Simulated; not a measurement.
## From the elastic tensor of Mg2ZnO3 to moduli and sound speeds

All numbers below come from an electronic-structure code, DFT PBE, scalar-relativistic, plane waves, PAW. Settings: 420 eV plane-wave cutoff, Γ-centred 12×12×12 mesh, fixed occupations. No spin polarisation.

Space group I4/mmm (No. 139), tetragonal, a = 3.030 Å, c = 12.822 Å. Mg has 6 O at 2.12–2.14 Å; around Zn lie 6 O at 2.14–2.16 Å; O on a site of symmetry 4mm is surrounded by 5 Mg at 2.13–2.14 Å and 1 Zn at 2.16 Å; O on a site of symmetry 4/mmm has 2 Mg at 2.12 Å and 4 Zn at 2.14 Å.

It was reached by relaxing an invented guess, and it needn't be the stable form of this composition.

Relaxed-ion constants (GPa, on the Cartesian axes of the calculation):
```
296.3  56.5 108.0   0.0   0.0   0.0
 56.5 296.3 108.0   0.0   0.0   0.0
108.0 108.0 251.3   0.0   0.0   0.0
  0.0   0.0   0.0 118.1   0.0   0.0
  0.0   0.0   0.0   0.0 118.1   0.0
  0.0   0.0   0.0   0.0   0.0  68.8
```

Density 4.569 g/cm³; 6 atoms in 58.87 Å³.

With S = C⁻¹: B_V = (C11+C22+C33+2(C12+C13+C23))/9, G_V = (C11+C22+C33−C12−C13−C23+3(C44+C55+C66))/15, 1/B_R = S11+S22+S33+2(S12+S13+S23), 15/G_R = 4(S11+S22+S33−S12−S13−S23)+3(S44+S55+S66); Hill is their mean. Then v_l = √((B+4G/3)/ρ), v_t = √(G/ρ), v_m = [(2/v_t³+1/v_l³)/3]^(−1/3) and Θ = (ħ/k_B)·v_m·(6π²n/V)^(1/3) for n atoms in the volume V; E = 9BG/(3B+G), ν = (3B−2G)/(2(3B+G)) and A^U = 5G_V/G_R + B_V/B_R − 6.

```json
{
 "Bulk modulus, Voigt / Reuss / Hill": "154.3 / 154.3 / 154.3 GPa",
 "Shear modulus, Voigt / Reuss / Hill": "99.1 / 92.6 / 95.9 GPa",
 "Young's modulus": "238 GPa",
 "Poisson ratio": "0.243",
 "Pugh ratio B/G": "1.61 (under 1.75, the rule of thumb for brittle)",
 "Universal anisotropy index": "0.35",
 "Longitudinal and transverse sound speeds": "7858 and 4580 m/s",
 "Debye temperature from the mean sound speed": "707 K"
}
```

Run time: the PBE elastic-constant run behind this (6 atoms in its input) needed 8.3 min of wall time on one thread of Intel Xeon 6975P-C (Granite Rapids), with a peak memory of 1 GiB. The command was `dft run input.yaml --threads 1 --pin off --max-ram 2560MiB --backend cpu --events-out ev --progress --plain --runs-dir out`. The host was shared with other jobs. The program was a development build.
